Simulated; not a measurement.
Computed with DFT PBE, scalar-relativistic, plane waves, PAW. All cells share a 420 eV cutoff and Γ-centred k meshes spaced at most about 0.3 Å⁻¹ (about 0.25 or finer for metals, 2π included). Spin is collinear in cells that carry moments; the others ran without spin or lost their moments.

Temperature and zero-point effects are left out.

Compare these two cells of Si2NF2, each relaxed at this level.

1. (no moments) Space group I4/mmm (No. 139), tetragonal, a = 5.029 Å, c = 5.693 Å. Around Si lie 1 N at 1.62 Å, 1 Si at 2.46 Å, 4 F at 2.80 Å and 4 F at 2.99 Å; N has 2 Si at 1.62 Å and 4 F at 2.51 Å; F has 2 N at 2.51 Å, 4 Si at 2.80 Å, 2 F at 2.85 Å and 4 Si at 2.99 Å (long against the sum of covalent radii).

2. (parallel moments up to 0.2 μB) Space group I4/mmm (No. 139), tetragonal, a = 4.177 Å, c = 7.234 Å. Around Si lie 4 F at 2.20 Å and 4 N at 2.76 Å; N has 2 F at 2.51 Å and 8 Si at 2.76 Å (long against the sum of covalent radii); F has 4 Si at 2.20 Å, 1 F at 2.21 Å and 1 N at 2.51 Å.

Question: Which would you expect to be lower, and how large is the difference?

Answer: Cell 1 is lower, by 0.41 eV/atom. Cell 1 has space group I4/mmm (No. 139), 14.4 Å³/atom and no gap on its mesh; cell 2 has space group I4/mmm (No. 139), 12.6 Å³/atom and no gap. The shortest distance is 1.62 Å (Si–N) in cell 1 and 2.20 Å (Si–F) in cell 2. Cell 1 holds Si–Si pairs (shortest 2.46 Å); in cell 2 the shortest Si–Si distance is 2.95 Å. Their magnetic states differ too. Both come from invented guesses. The lowest form computed isn't among them: it has space group P-3m1 (No. 164), 14.1 Å³/atom and lies 0.50 eV/atom below the best shown.

No dispersion correction is applied, so the spacing and binding between layers, chains or molecules are poorly described (I4/mmm at 14.4 Å³/atom), and this can change margins and order among such cells. In I4/mmm at 14.4 Å³/atom an odd number of electrons in the primitive cell allows no gap without spin; a larger cell or a magnetic state could open one. A magnetic state wasn't ruled out in cells without spin, among them I4/mmm at 14.4 Å³/atom. Another magnetic order may lie lower. Cells relaxed within their symmetry can be saddle points. Some types were kept out of the candidates beforehand, so the set may lack a known form.
